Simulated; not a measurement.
**Zone-centre phonons of SnGe: input and output**

Computed with DFT PBE, scalar-relativistic, plane waves, PAW.

Launched with:
```bash
dft run input.yaml --threads 1 --pin off --max-ram 1228MiB --backend cpu --events-out ev --progress --plain --runs-dir out
```

Input (bare energies are in eV):
```yaml
crystal:
  lattice:
    - [3.6072, 0.0, 0.0]
    - [0.0, 3.6072, 0.0]
    - [0.0, 0.0, 3.6072]
  atoms:
    - { symbol: Ge, position: [0.0, 0.0, 0.0] }
    - { symbol: Sn, position: [0.5, 0.5, 0.5] }
basis:
  ecutwfc: 420
kpoints:
  mp_grid: { grid: [12, 12, 12] }
hamiltonian:
  xc: pbe
scf:
  occupations: { method: fermi_dirac, width: 0.15 }
output:
  eigenvalues: true
phonons:
  method: dfpt
  eigenvectors: true
```

Results section of the output:
```
--- Phonons (Γ-DFPT): 2 representative perturbations + reference, on 196 of 1728 k-points (Σ response iterations 6) ---
  k mesh reduced under 8 symmetry operations, with k and −k counted as one. Each operation leaves every solved perturbation unchanged. A smaller set is not used because it would not reduce the number of displacements ...
  ASR residual: 1.311e-4 → 0.000e0 eV/Å²; symmetrization residual: 2.369e-5 eV/Å²
  ASR residual per site (eV/Å²): 1.31e-4 3.39e-5
  Γ frequencies (cm⁻¹): 0.00 0.00 0.00 84.97 84.97 84.97
  non-analytic LO–TO correction: not included (Born effective charges unavailable; polar crystals: no LO–TO splitting at Γ)
```

The cell is the ideal cubic caesium chloride prototype; this isn't the usual structure of the compound. In a metal, frequencies and elastic constants depend on the k mesh and the smearing, soft modes and shear constants most.

The PBE phonon run behind this took 1.7 min of wall time on one thread (processor not recorded). The program was a development build.
